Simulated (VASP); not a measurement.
# BaTiO₃: band structure

BaTiO₃, R3m (no. 160), 5 atoms in the cell. PBEsol; PAW potentials Ba_sv, Ti_sv, O (PBE set).

What the run is for: bands; k points a path segment: 32; Route: fixed density (ICHARG 11).

## Input

INCAR.step1:
```
GGA = PS
ISMEAR = 0
SIGMA = 0.03
LWAVE = False
LCHARG = True
NBANDS = 45
PREC = Accurate
LASPH = True
LREAL = False
ALGO = Normal
EDIFF = 1E-7
NELM = 120
GGA_COMPAT = False
ENCUT = 640
EFERMI = MIDGAP
LMAXMIX = 4
```

INCAR.step2, as INCAR.step1 but for:
```
- LCHARG = True
+ LCHARG = False
+ ICHARG = 11
```

KPOINTS.step1:
```
Automatic mesh
0
Gamma
  7 7 7
  0 0 0
```

KPOINTS.step2:
```
path GLB1,BZGX,QFP1Z,LP
32
line-mode
reciprocal
 0.0000000000  0.0000000000  0.0000000000  G
 0.5000000000  0.0000000000  0.0000000000  L

 0.5000000000  0.0000000000  0.0000000000  L
 0.5000000000  0.4971712123 -0.4971712123  B1

 0.5028287877  0.5000000000  0.4971712123  B
 0.5000000000  0.5000000000  0.5000000000  Z

 0.5000000000  0.5000000000  0.5000000000  Z
 0.0000000000  0.0000000000  0.0000000000  G

 0.0000000000  0.0000000000  0.0000000000  G
 0.4985856061  0.0000000000 -0.4985856061  X

 0.5014143939  0.4985856061  0.0000000000  Q
 0.5000000000  0.5000000000  0.0000000000  F

 0.5000000000  0.5000000000  0.0000000000  F
 0.5014143939  0.5014143939  0.4971712123  P1

 0.5014143939  0.5014143939  0.4971712123  P1
 0.5000000000  0.5000000000  0.5000000000  Z

 0.5000000000  0.0000000000  0.0000000000  L
 0.5028287877  0.4985856061  0.4985856061  P
```

POSCAR:
```
BaTiO3
1.0
    2.8273666084      1.6323808724      2.3183934932
   -2.8273666084      1.6323808724      2.3183934932
    0.0000000000     -3.2647617449      2.3183934932
Ba Ti O
1 1 3
Direct
    0.0000000000      0.0000000000      0.0000000000
    0.4845000000      0.4845000000      0.4845000000
    0.5086000000      0.0175000000      0.5086000000
    0.0175000000      0.5086000000      0.5086000000
    0.5086000000      0.5086000000      0.0175000000
```

Commands (each step's output is kept before the next begins):
```
cat potpaw_PBE.64/Ba_sv/POTCAR potpaw_PBE.64/Ti_sv/POTCAR potpaw_PBE.64/O/POTCAR > POTCAR
cp INCAR.step1 INCAR
cp KPOINTS.step1 KPOINTS
mpirun -np 1 vasp_std > vasp.out
cp INCAR.step2 INCAR
cp KPOINTS.step2 KPOINTS
mpirun -np 1 vasp_std > vasp.out
```

## Result

- Gap on the path (eV): 2.338
- Direct gap on the path (eV): 2.712
- Smallest gap over path and mesh (eV): 2.337
- Fermi level (eV): 4.761

Limits: PBEsol gaps are mostly well below measured ones; spin-orbit coupling is off, though it shifts bands of the heavy elements by a tenth of an eV or more.

VASP 6.6.1 took 403 s on 1 core (Intel Xeon Platinum 8488C (Sapphire Rapids)), a shared host.
